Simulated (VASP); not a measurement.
# LaB6 in VASP: notebook

The runs below take LaB6 through single point, molecular dynamics, with PBE.

Program: VASP 6.6.1. These are calculated values, not measurements. Logs are shortened: lines on timing, memory, paths and dates and some standing lists are left out, and cuts for length are marked.

### Step 1. The structure

The cell holds a slab with vacuum, 7 atoms: a = 4.199 Å, b = 4.144 Å, c = 13.434 Å, α = 90.00°, β = 90.00°, γ = 91.38°.

The cell was built by a generator and needn't be a form met in nature.

### Step 2. Single point, PBE

The input, INCAR:

```
PREC = Accurate
ENCUT = 520
EDIFF = 1E-7
ISMEAR = 1
SIGMA = 0.15
LREAL = F
LASPH = T
NELM = 100
ALGO = Normal
ISIF = 2
LWAVE = F
LCHARG = T
GGA = PE
LELF = T
LVHAR = T
NBANDS = 24
```

The input, KPOINTS:

```
Automatic mesh
0
Gamma
  4 4 1
```

The input, POSCAR:

```
LaB6
1.0
    4.1990350000      0.0000000000      0.0000000000
   -0.0996090000      4.1425060000      0.0000000000
    0.0000000000      0.0000000000     13.4343130000
La B
1 6
Direct
   -0.0049162147      0.0240303816      0.2776839426
    0.1823744777      0.4860787166      0.1145981190
    0.7856644171      0.5303173972      0.1238351377
    0.5311602955      0.2317930258      0.1597487717
    0.5599379248      0.8100567627      0.1722233210
    0.4763785744      0.4819073286      0.0442538446
    0.4895243501      0.5032364467      0.2323910423
```

Potentials or basis: VASP PAW PBE potentials, release 64 (La, B).

Run with:

```sh
cat potpaw_PBE.64/La/POTCAR potpaw_PBE.64/B/POTCAR > POTCAR
mpirun -np 1 vasp_std > vasp.out
```

OUTCAR:

```text
PREC = Accurate
   ENCUT = 520
   EDIFF = 1E-7
   ISMEAR = 1
   LREAL = F
   LASPH = T
   NELM = 100
   ISIF = 2
   GGA = PE

 ion  position               nearest neighbor table
   1  0.995  0.024  0.278-   5 2.46   4 2.67   4 2.87   7 2.90   5 2.92
   2  0.182  0.486  0.115-   6 1.56   3 1.68   4 1.92   7 2.04
   3  0.786  0.530  0.124-   5 1.65   2 1.68   4 1.69   6 1.69   7 1.92
   4  0.531  0.232  0.160-   7 1.50   3 1.69   5 1.76   6 1.88   2 1.92   1 2.67   1 2.87
   5  0.560  0.810  0.172-   7 1.53   3 1.65   4 1.76   1 2.46   1 2.92
   6  0.476  0.482  0.044-   2 1.56   3 1.69   4 1.88
   7  0.490  0.503  0.232-   4 1.50   5 1.53   3 1.92   2 2.04   1 2.90

  Warning from LATTYP: Monoclinic adjustment (A1->A3, A2->A1, A3->A2)!
  LATTYP: Found a simple monoclinic cell.
 ALAT       =     4.1437034055
 B/A-ratio  =     3.2421029416
 C/A-ratio  =     1.0133531745
 COS(beta)  =    -0.0240386413

  Lattice vectors:

 A1 = (  -0.0996090000,   4.1425060000,   0.0000000000)
 A2 = (   0.0000000000,   0.0000000000,  13.4343130000)
 A3 = (   4.1990350000,   0.0000000000,   0.0000000000)

Analysis of symmetry for initial positions (statically):
=====================================================================
 Subroutine PRICEL returns:
 Original cell was already a primitive cell.

 Routine SETGRP: Setting up the symmetry group for a
 simple monoclinic supercell.

 Subroutine GETGRP returns: Found  1 space group operations
 (whereof  1 operations were pure point group operations)
 out of a pool of  4 trial point group operations.

The static configuration has the point symmetry C_1 .

Analysis of symmetry for dynamics (positions and initial velocities):
=====================================================================
 Subroutine PRICEL returns:
 Original cell was already a primitive cell.

 Routine SETGRP: Setting up the symmetry group for a
 simple monoclinic supercell.

 Subroutine GETGRP returns: Found  1 space group operations
 (whereof  1 operations were pure point group operations)
 out of a pool of  4 trial point group operations.

The dynamic configuration has the point symmetry C_1 .

 Subroutine INISYM returns: Found  1 space group operations
 (whereof  1 operations are pure point group operations),
 and found     1 'primitive' translations

----------------------------------------------------------------------------------------

                                     Primitive cell

  volume of cell :     233.6835

  direct lattice vectors                    reciprocal lattice vectors
     4.199035000  0.000000000  0.000000000     0.238149956  0.005726456  0.000000000
    -0.099609000  4.142506000  0.000000000     0.000000000  0.241399771  0.000000000
     0.000000000  0.000000000 13.434313000     0.000000000  0.000000000  0.074436259

  length of vectors
     4.199035000  4.143703406 13.434313000     0.238218794  0.241399771  0.074436259

  position of ions in fractional coordinates (direct lattice)
     0.995083785  0.024030382  0.277683943
     0.182374478  0.486078717  0.114598119
     0.785664417  0.530317397  0.123835138
     0.531160296  0.231793026  0.159748772
     0.559937925  0.810056763  0.172223321
     0.476378574  0.481907329  0.044253845
     0.489524350  0.503236447  0.232391042

  ion indices of the primitive-cell ions
   primitive index   ion index
                 1           1
                 2           2
                 3           3
                 4           4
                 5           5
                 6           6
                 7           7

----------------------------------------------------------------------------------------

 KPOINTS: Automatic mesh

Automatic generation of k-mesh.
 Grid dimensions read from file:
 generate k-points for:    4    4    1

 Generating k-lattice:

  Cartesian coordinates                     Fractional coordinates (reciprocal lattice)
     0.059537489  0.001431614  0.000000000     0.250000000  0.000000000  0.000000000
     0.000000000  0.060349943  0.000000000     0.000000000  0.250000000  0.000000000
     0.000000000  0.000000000  0.074436259     0.000000000  0.000000000  1.000000000

  Length of vectors
     0.059554698  0.060349943  0.074436259

  Shift w.r.t. Gamma in fractional coordinates (k-lattice)
     0.000000000  0.000000000  0.000000000

 Subroutine IBZKPT returns following result:
 ===========================================

 Found     10 irreducible k-points:

 Following reciprocal coordinates:
            Coordinates               Weight
  0.000000  0.000000  0.000000      1.000000
  0.250000  0.000000  0.000000      2.000000
  0.500000  0.000000  0.000000      1.000000
  0.000000  0.250000  0.000000      2.000000
  0.250000  0.250000  0.000000      2.000000
  0.500000  0.250000  0.000000      2.000000
 -0.250000  0.250000  0.000000      2.000000
  0.000000  0.500000  0.000000      1.000000
  0.250000  0.500000  0.000000      2.000000
  0.500000  0.500000  0.000000      1.000000
   k-points           NKPTS =     10   k-points in BZ     NKDIM =     10   number of bands    NBANDS=     24
   number of dos      NEDOS =    301   number of ions     NIONS =      7
   total plane-waves  NPLWV = 102400
   dimension x,y,z NGX =    32 NGY =   32 NGZ =  100
   dimension x,y,z NGXF=    64 NGYF=   64 NGZF=  200
   ions per type =               1   6
   NGX,Y,Z   is equivalent  to a cutoff of  12.67, 12.84, 12.37 a.u.
   NGXF,Y,Z  is equivalent  to a cutoff of  25.34, 25.68, 24.75 a.u.
 SYSTEM =  unknown system
   PREC   = accura    normal or accurate (medium, high low for compatibility)
   ISTART =      0    job   : 0-new  1-cont  2-samecut
   ICHARG =      2    charge: 1-file 2-atom 10-const
   ISPIN  =      1    spin polarized calculation?
   LNONCOLLINEAR =      F non collinear calculations
   LSORBIT =      F    spin-orbit coupling
   LASPH  =      T    aspherical Exc in radial PAW
   ENCUT  =  520.0 eV  38.22 Ry    6.18 a.u.   7.81  7.70 24.98*2*pi/ulx,y,z
   NELM   =    100;   NELMIN=  2; NELMDL= -5     # of ELM steps
   EDIFF  = 0.1E-06   stopping-criterion for ELM
   LREAL  =      F    real-space projection
   EDIFFG = 0.1E-05   stopping-criterion for IOM
   NSW    =      0    number of steps for IOM
   IBRION =     -1    ionic relax: 0-MD 1-quasi-New 2-CG
   NFREE  =      0    steps in history (QN), initial steepest desc. (CG)
   ISIF   =      2    stress and relaxation
   ISYM   =      2    0-nonsym 1-usesym 2-fastsym
   POTIM  = 0.5000    time-step for ionic-motion
   TEBEG  =    0.0;   TEEND  =   0.0 temperature during run
   PSTRESS=    0.0 pullay stress
   NELECT =      29.0000    total number of electrons
   NUPDOWN=      -1.0000    fix difference up-down
   EMIN   =  10.00;   EMAX   =-10.00  energy-range for DOS
   EFERMI =   0.00;   METHOD = LEGACY
   ISMEAR =     1;   SIGMA  =   0.15  broadening in eV -4-tet -1-fermi 0-gaus
   EFERMI_NEDOS =   21; number of points for ismear=-14 and -15
   IALGO  =     38    algorithm
   IMIX   =      4    mixing-type and parameters
     AMIX     =   0.40;   BMIX     =  1.00
     AMIX_MAG =   1.60;   BMIX_MAG =  1.00
  volume/ion in A,a.u.               =      33.38       225.28
  Fermi-wavevector in a.u.,A,eV,Ry     =   0.816579  1.543110  9.072379  0.666801
  Thomas-Fermi vector in A             =   1.926872
   LORBIT       =      0    0 simple, 1 ext, 2 COOP (PROOUT), +10 PAW based schemes
   GGA     = PE    functional components
   LHFCALC =     F    Hartree Fock is set to
   AEXX    =    0.0000 exact exchange contribution
   IVDW    =     0    specifies the selected vdW correction
   LEPSILON=     F    determine dielectric tensor
   LRPA    =     F    only Hartree local field effects (RPA)
 non-spin polarized calculation
 Methfessel and Paxton  Order N= 1 SIGMA  =   0.15
  energy-cutoff  :      520.00
  volume of cell :      233.68
 maximum number of plane-waves:      6310
   NGX = 15   NGY = 15   NGZ = 49

 number of electron      29.0000000 magnetization

 Free energy of the ion-electron system (eV)
  ---------------------------------------------------
  ext. energy  EPLUGINS =         0.00000000
  ---------------------------------------------------
  free energy    TOTEN  =       -41.58805395 eV

  energy without entropy =      -41.59314805  energy(sigma->0) =      -41.58975199

 E-fermi :   0.1002     XC(G=0):  -4.9595

 val. band max:        0.0444929901   @ k =   0.2500   0.0000   0.0000
 cond. band min:       0.1208645498   @ k =   0.5000   0.0000   0.0000
 fundamental gap:      0.0763715597
 Fermi energy:         0.1002204431

 k-point     1 :       0.0000    0.0000    0.0000
  band No.  band energies     occupation
      1     -33.1412      2.00000
      2     -17.2033      2.00000
      3     -16.8471      2.00000
      4     -16.7264      2.00000
      5     -13.8815      2.00000
      6      -8.2256      2.00000
[... 16 lines left out ...]
     23       1.8786     -0.00000
     24       1.9350     -0.00000

 k-point     2 :       0.2500    0.0000    0.0000
  band No.  band energies     occupation
      1     -33.1309      2.00000
      2     -17.2493      2.00000
      3     -16.9944      2.00000
      4     -16.7119      2.00000
      5     -13.7239      2.00000
      6      -8.2258      2.00000
[... 16 lines left out ...]
     23       1.7916     -0.00000
     24       1.9161     -0.00000

 k-point     3 :       0.5000    0.0000    0.0000
  band No.  band energies     occupation
      1     -33.1205      2.00000
      2     -17.4017      2.00000
      3     -17.0206      2.00000
      4     -16.6867      2.00000
      5     -13.5705      2.00000
      6      -8.8389      2.00000
[... 16 lines left out ...]
     23       1.8745     -0.00000
     24       1.9301     -0.00000
[... 136 lines left out ...]
 k-point     9 :       0.2500    0.5000    0.0000
  band No.  band energies     occupation
      1     -33.1098      2.00000
      2     -17.1657      2.00000
      3     -17.0955      2.00000
      4     -16.9192      2.00000
      5     -13.6041      2.00000
      6      -8.5294      2.00000
[... 16 lines left out ...]
     23       1.9251     -0.00000
     24       2.0009     -0.00000

 k-point    10 :       0.5000    0.5000    0.0000
  band No.  band energies     occupation
      1     -33.0996      2.00000
      2     -17.2644      2.00000
      3     -17.0602      2.00000
      4     -16.9558      2.00000
      5     -13.5915      2.00000
      6      -8.6081      2.00000
[... 16 lines left out ...]
     23       1.8611     -0.00000
     24       2.1777     -0.00000

------------------------ aborting loop because EDIFF is reached ----------------------------------------

  FORCE on cell =-STRESS in cart. coord.  units (eV):
  Direction    XX          YY          ZZ          XY          YZ          ZX
  --------------------------------------------------------------------------------------
  -------------------------------------------------------------------------------------
  Total        3.2368051      7.4966434     -3.1513445      0.9117275      0.9429547     -1.9249372
  in kB       22.1921321     51.3983681    -21.6061988      6.2509716      6.4650710    -13.1977240
  external PRESSURE =      17.3281005 kB  Pullay stress =       0.0000000 kB

 VOLUME and BASIS-vectors are now :
 -----------------------------------------------------------------------------
  energy-cutoff  :      520.00
  volume of cell :      233.68
      direct lattice vectors                 reciprocal lattice vectors
     4.199035000  0.000000000  0.000000000     0.238149956  0.005726456  0.000000000
    -0.099609000  4.142506000  0.000000000     0.000000000  0.241399771  0.000000000
     0.000000000  0.000000000 13.434313000     0.000000000  0.000000000  0.074436259

 POSITION                                       TOTAL-FORCE (eV/Angst)
 -----------------------------------------------------------------------------------
      4.17600      0.09955      3.73049         1.123422      0.062608     -0.767820
      0.71738      2.01358      1.53955        -0.678427      0.378080      1.408608
      3.24621      2.19684      1.66364         2.072290     -0.821045     -0.256792
      2.20727      0.96020      2.14612        -0.952803     -5.700931     -2.316077
      2.27051      3.35566      2.31370        -2.322339      4.315143     -3.053457
      1.95233      1.99630      0.59452         1.372516      0.699873      2.164815
      2.00540      2.08466      3.12201        -0.614659      1.066271      2.820724
 -----------------------------------------------------------------------------------
    total drift:                               -0.000097      0.000054     -0.000078

  FREE ENERGIE OF THE ION-ELECTRON SYSTEM (eV)
  ---------------------------------------------------
  free  energy   TOTEN  =       -41.5880539544 eV

  energy  without entropy=      -41.5931480473  energy(sigma->0) =      -41.58975199
```

Wall time 53 s (1 thread of Intel Xeon 6975P-C (Granite Rapids), shared host); peak memory 0.32 GiB.

Results:

* Free energy: -41.5881 eV
* Largest force: 6.227 eV/Å
* Band gap on the k mesh: none (metal or under the smearing width)

Forces in eV/Å, atoms in the order of the input:
```
La   1.123  0.063 -0.768
B   -0.678  0.378  1.409
B    2.072 -0.821 -0.257
B   -0.953 -5.701 -2.316
B   -2.322  4.315 -3.053
B    1.373  0.700  2.165
B   -0.615  1.066  2.821
```

Caveat: the k mesh is coarse (spacing up to 0.38 Å⁻¹), so the values aren't converged. Spin-orbit coupling is left out, which matters for the levels of La.

### Step 3. Single point, PBE

The input, INCAR:

```
SYSTEM = LaB6
PREC     = Accurate       ! precision mode
ENCUT    = 520            ! plane-wave cutoff, eV
EDIFF    = 1E-7           ! SCF threshold, eV
ISMEAR   = 1              ! smearing method
SIGMA    = 0.15           ! smearing width, eV
LREAL    = .FALSE.        ! projectors in reciprocal space
LASPH    = .TRUE.         ! aspherical terms in the spheres
NELM     = 100            ! most SCF steps
ALGO     = Normal         ! electronic algorithm
ISIF     = 2              ! what is computed and relaxed
LWAVE    = .FALSE.        ! write WAVECAR
LCHARG   = .FALSE.        ! write CHGCAR
GGA      = PE             ! functional
NBANDS   = 24             ! bands
```

The input, KPOINTS:

```
Automatic mesh
0
G
  4 4 1
  0 0 0
```

The input, POSCAR:

```
LaB6
1.0
    4.1990350000      0.0000000000      0.0000000000
   -0.0996090000      4.1425060000      0.0000000000
    0.0000000000      0.0000000000     13.4343130000
La B
1 6
Direct
   -0.0011760568      0.0242317090      0.2679756680
    0.1826769527      0.5108967857      0.1468138341
    0.8010885486      0.4720944279      0.1683747431
    0.4851331546      0.1870623724      0.1578477441
    0.4242799916      0.8512236313      0.1664953764
    0.5319354414      0.5046384966      0.0754602785
    0.5518673561      0.5148866411      0.2568068051
```

Potentials or basis: VASP PAW PBE potentials, release 64 (La, B).

Run with:

```sh
cat potpaw_PBE.64/La/POTCAR potpaw_PBE.64/B/POTCAR > POTCAR
mpirun -np 1 vasp_std > vasp.out
```

Run time: 50 s. Hardware: 1 thread of Intel Xeon 6975P-C (Granite Rapids), shared host; peak memory 0.32 GiB.

Results (log left out):

* Free energy: -41.4072 eV
* Largest force: 9.306 eV/Å
* Band gap on the k mesh: none (metal or under the smearing width)

Forces on the atoms (eV/Å):
```
La  -1.008 -0.814  3.169
B    2.059  0.097 -0.432
B    0.911  0.957 -3.027
B    0.593  7.745 -0.430
B    1.353 -9.142 -1.097
B   -0.946  0.994  2.398
B   -2.962  0.163 -0.581
```

Levels at points of the mesh, in eV from the Fermi level:
```tsv
k point	band 11	band 12	band 13	band 14	band 15	band 16	band 17	band 18
(0.00, 0.00, 0.00)	-2.61	-2.33	-1.85	-0.80	-0.52	-0.16	0.20	1.21
(0.50, 0.00, 0.00)	-3.33	-2.72	-2.11	-1.55	-0.10	0.31	1.50	1.67
(0.00, 0.50, 0.00)	-3.77	-3.03	-2.46	-1.94	0.48	0.75	1.78	1.85
(0.50, 0.50, 0.00)	-3.38	-2.90	-1.78	-1.57	0.63	1.03	1.41	1.88
```

Caveat: the k mesh is coarse (spacing up to 0.38 Å⁻¹), so the values aren't converged. Spin-orbit coupling is left out, which matters for the levels of La.

[end of part 1 of 2]
